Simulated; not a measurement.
**Formation energy of CaS (zincblende structure)**

Computed with an electronic-structure code (plane waves, PAW, 420 eV cutoff): PBEsol, scalar-relativistic, no spin polarisation, 8×8×8 k-mesh, Gaussian smearing of 0.05 eV. The datasets are the program's generated set soft_2.

The start was a prototype's sites filled with these elements. The Crystallography Open Database lists the compound in space group Fm-3m (rock salt), so this is a trial structure.

The structure is cubic, space group F-43m (No. 216). Conventional cell: a = 6.229 Å, b = 6.229 Å, c = 6.229 Å, α = 90.00°, β = 90.00°, γ = 90.00°. Ca (site symmetry -43m) is surrounded by 4 S at 2.70 Å. Around S (site symmetry -43m) lie 4 Ca at 2.70 Å. (Neighbours are counted to 15 % beyond the shortest distance.)

The elements were computed in their standard states with the same datasets, cutoff and functional. Absolute energies hang on the potentials; compare differences alone.

Energy of the relaxed cell (2 atoms, smearing extrapolated to zero): -2682.398 eV. Elements, in eV/atom: Ca -1793.732, S -884.892.

Task: What is the formation energy?

Result: [-2682.398 − (1 × -1793.732 + 1 × -884.892)] / 2 = -1.89 eV/atom, or -182 kJ per mole of atoms.

The value is for 0 K, without zero-point energy. Uncorrected semilocal values for oxides, chalcogenides and halides often miss by tenths of an eV an atom. A negative value shows stability against the elements alone, not against other compounds or structures.

Formal charges Ca²⁺, S²⁻ balance and leave closed shells on every ion, so a band insulator is expected, and the gap is 3.59 eV.

Semilocal functionals underestimate band gaps, commonly by a third or more.

Time and hardware: the PBEsol single point behind this (2 atoms in its input) needed 5.7 s on 4 threads (processor not recorded). Command: `dft run input.yaml --threads 4 --pin off --max-ram 4096MiB --backend cpu --events-out ev --progress --plain --runs-dir out`. The program was a development build.
